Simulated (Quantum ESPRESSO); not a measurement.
A calculation with Quantum ESPRESSO 7.5 of GaF (ASE script, structure from a P1 CIF):

Contents of run.py:

```python
import numpy as np
from ase.calculators.espresso import Espresso, EspressoProfile
from ase.io import read

atoms = read('GaF.cif')

input_data = {
    'control': {'calculation': 'scf', 'prefix': 'pwscf', 'outdir': './tmp', 'tprnfor': True, 'tstress': True, 'disk_io': 'nowf'},
    'system': {'ecutwfc': 70.0, 'ecutrho': 560.0, 'nbnd': 16, 'occupations': 'smearing', 'smearing': 'fd', 'degauss': 0.00367493},
    'electrons': {'conv_thr': 4e-10, 'electron_maxstep': 120, 'mixing_beta': 0.5},
}
pseudopotentials = {'F': 'f_pbe_v1.4.uspp.F.UPF', 'Ga': 'Ga.pbe-dn-kjpaw_psl.1.0.0.UPF'}
profile = EspressoProfile(command='pw.x', pseudo_dir='pseudo')
dft = Espresso(profile=profile, input_data=input_data, pseudopotentials=pseudopotentials, kpts=(9, 9, 7), koffset=(0, 0, 0))
atoms.calc = dft

print(f'energy {atoms.get_potential_energy():.8f} eV')
print('forces (eV/A)')
print(np.round(atoms.get_forces(), 6))
print('stress (eV/A^3, Voigt)')
print(np.round(atoms.get_stress(), 8))
print(f'Fermi level {dft.get_fermi_level():.4f} eV')
```

GaF.cif

```cif
data_GaF
_cell_length_a 2.88765510
_cell_length_b 2.88765510
_cell_length_c 3.91613090
_cell_angle_alpha 90.00000000
_cell_angle_beta 90.00000000
_cell_angle_gamma 90.00000000
_space_group_name_H-M_alt 'P1'
_space_group_name_Hall 'P 1'
_space_group_IT_number 1
loop_
_space_group_symop_operation_xyz
'x,y,z'
loop_
_atom_site_label
_atom_site_type_symbol
_atom_site_symmetry_multiplicity
_atom_site_Wyckoff_symbol
_atom_site_fract_x
_atom_site_fract_y
_atom_site_fract_z
_atom_site_occupancy
Ga1 Ga 1 a 0.0000000000 0.0000000000 0.0000000000 1
F1 F 1 a 0.5000000000 0.5000000000 0.5000000000 1
```

Potentials or basis: SSSP 1.3 efficiency PBE.

Command:

```sh
$ OMP_NUM_THREADS=1 python run.py
```

The cell was built by a generator and needn't be a form met in nature.

Problem. Write the same calculation in another form: native input, structure typed inline.

Solution. As run:

Contents of pw.in:

```
&CONTROL
  calculation = 'scf'
  prefix = 'pwscf'
  outdir = './tmp'
  pseudo_dir = './pseudo'
  tprnfor = .true.
  tstress = .true.
  disk_io = 'nowf'
/
&SYSTEM
  ibrav = 0
  nat = 2
  ntyp = 2
  ecutwfc = 70
  ecutrho = 560
  nbnd = 16
  occupations = 'smearing'
  smearing = 'fd'
  degauss = 0.00367493
/
&ELECTRONS
  conv_thr = 4d-10
  electron_maxstep = 120
  mixing_beta = 0.5
/
ATOMIC_SPECIES
Ga    69.7230 Ga.pbe-dn-kjpaw_psl.1.0.0.UPF
F     18.9984 f_pbe_v1.4.uspp.F.UPF
CELL_PARAMETERS angstrom
   2.8876551000    0.0000000000    0.0000000000
   0.0000000000    2.8876551000    0.0000000000
   0.0000000000    0.0000000000    3.9161309000
ATOMIC_POSITIONS crystal
Ga     0.0000000000    0.0000000000    0.0000000000
F      0.5000000000    0.5000000000    0.5000000000
K_POINTS automatic
9 9 7 0 0 0
```

Potentials or basis: SSSP 1.3 efficiency PBE.

Run with:

```bash
$ OMP_NUM_THREADS=1 pw.x -in pw.in > pw.out
```

Both were run:

|  | ASE script, structure from a P1 CIF | native input, structure typed inline |
| --- | --- | --- |
| Pressure | -3.9 GPa | -3.9 GPa |
| Band gap on the k mesh | 0.32 eV, indirect (least direct gap 1.57 eV) | 0.32 eV, indirect (least direct gap 1.57 eV) |

Keys that steer only the numerical path or the files written may differ.

Caveat: an odd mesh through Γ misses points on the zone boundary, where band edges often lie.

Timing: of two timed runs behind this (PBE single point; inputs of 2 atoms), the shorter took 33 s of wall time and the longer 35 s, on one thread of Intel Xeon Platinum 8488C (Sapphire Rapids). The hosts were shared with other jobs.
